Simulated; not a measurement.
Method: DFT PBE, scalar-relativistic, plane waves, PAW. Settings: cutoff 420 eV, Γ-centred meshes spaced at most about 0.3 Å⁻¹, and about 0.25 Å⁻¹ or finer for metals (2π included), Gaussian smearing. No spin polarisation.

These are static total energies at zero pressure.

Two relaxed structures of Al3C2:

1.

```xyz
5
Lattice="2.5685 1.4829 2.5783 -2.5685 1.4829 2.5783 0.0000 -2.9659 2.5783" Properties=species:S:1:pos:R:3 pbc="T T T"
Al    0.7936   -1.3746    3.8674
Al    0.7936    1.3746    3.8674
Al   -1.5872    0.0000    3.8674
C     0.0000    0.0000    2.3071
C     0.0000    0.0000    5.4278
```

2.

```xyz
5
Lattice="2.6016 -2.3478 0.0000 2.6016 2.3478 0.0000 -1.2471 0.0000 5.0437" Properties=species:S:1:pos:R:3 pbc="T T T"
Al    1.9781   -1.3387    2.5219
Al    2.4226    0.6909    4.4049
Al    1.5335    0.6909    0.6388
C     3.2690   -0.0216    1.3394
C     0.6871   -0.0216    3.7043
```

Problem. Which form is favoured at zero pressure, and by what margin per atom?

Solution. Cell 2 is lower, by 126 meV/atom. Cell 1 has space group R32 (No. 155), 11.8 Å³/atom and no gap on its mesh; cell 2 has space group C2 (No. 5), 12.3 Å³/atom and no gap. Counting C atoms around Al (those within 1.25 times the shortest such distance or 1.15 times the sum of covalent radii; a slash parts the counts of unlike sites), cell 1 has Al 4 and cell 2 has Al 3/4. The lower one is the more open, so pressure narrows the difference. Even the lower one lies +0.28 eV/atom against the reference forms of the elements (uncorrected), so neither is stable at this level. In cell 1, Al has 2 C at 2.05 Å and 2 C at 2.23 Å; C has 3 Al at 2.05 Å and 3 Al at 2.23 Å. In cell 2, Al on a site of symmetry 2 has 2 C at 2.04 Å and 2 C at 2.19 Å; around Al on a site of symmetry 1 lie 2 C at 1.98–2.00 Å and 1 C at 2.14 Å; around C lie 5 Al at 1.98–2.19 Å. Origin: cell 1, invented; cell 2, invented, then shaken at random and relaxed again. The lowest form computed isn't among them: it has the anti-tetradymite type, space group R-3m (No. 166), 11.5 Å³/atom and lies 118 meV/atom below the best shown.

In R32, C2 an odd number of electrons in the primitive cell allows no gap without spin; a larger cell or a magnetic state could open one. Cells relaxed within their symmetry can be saddle points. Some candidate types were left out of the draw beforehand, so a known form may be missing.
